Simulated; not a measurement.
TiSeTe as a Janus 1T monolayer was relaxed with 4 functionals in a plane-wave code, cell and atoms free, the symmetry of the start kept (meshes: PBE 6×6×1, r2SCAN 12×12×1, PBEsol 12×12×1, LDA 12×12×1). All values are calculated for a non-magnetic cell, which may be hypothetical.

The LDA result:
```xyz
3
Lattice="3.5351 0.0000 0.0000 -1.7675 3.0615 0.0000 0.0000 0.0000 30.7626" Properties=species:S:1:pos:R:3 pbc="T T F"
Ti    0.0000    0.0000    9.1423
Se    0.0000    2.0410   10.5577
Te    1.7675    1.0205    7.2999
```
Periodic in the plane only; c spans the vacuum.

In-plane lattice: a = 3.535 Å, b = 3.535 Å, γ = 120.0°; thickness between the outer nuclei 3.26 Å. Ti has 3 Se at 2.48 Å and 3 Te at 2.75 Å; Se has 3 Ti at 2.48 Å; Te has 3 Ti at 2.75 Å.

Question: Order the functionals by the relaxed area, smallest first.
A. PBEsol
B. r2SCAN
C. PBE
D. LDA

Answer: D (3.61 Å²/atom), A (3.69 Å²/atom), C (3.87 Å²/atom), B (3.92 Å²/atom).

Question: How does the cell change with PBE?

Answer: a = 3.664 Å; the area differs by +7.4 % from LDA's. Ti is surrounded by 3 Se at 2.54 Å and 3 Te at 2.81 Å; Se is surrounded by 3 Ti at 2.54 Å; Te is surrounded by 3 Ti at 2.81 Å.

Question: How does the cell change with PBEsol?

Answer: a = 3.573 Å; the area differs by +2.2 % from LDA's. Ti has 3 Se at 2.51 Å and 3 Te at 2.77 Å; Se has 3 Ti at 2.51 Å; Te has 3 Ti at 2.77 Å.

Question: Held at the r2SCAN cell, what mean stress do LDA and PBE find, and does its sign point to their own minimum?

Answer: Yes. LDA -3.46 N/m, and its relaxed area is -7.9 % from r2SCAN's; PBE -0.08 N/m, and its relaxed area is -1.0 % from r2SCAN's. Compression counts positive, so a positive stress asks for a larger cell.

The cell is metallic with PBE, r2SCAN, PBEsol, LDA, and these meshes limit the relaxed cells of a metal.

Wall time of the runs with 3 atoms in the input: LDA single point, 15 s; PBE band structure, 17 s; PBEsol relaxation, 62 s; LDA relaxation, 64 s; PBE relaxation, 73 s; r2SCAN relaxation, 2.2 min. They ran on 4 threads of Intel Xeon at 2.5 GHz (Skylake/Cascade Lake). Launch command: `dft run input.yaml --threads 4 --pin off --max-ram 5529MiB --backend cpu --events-out ev --progress --plain --runs-dir out`. This isn't a like-for-like benchmark. The hosts were shared, and the program was a development build.
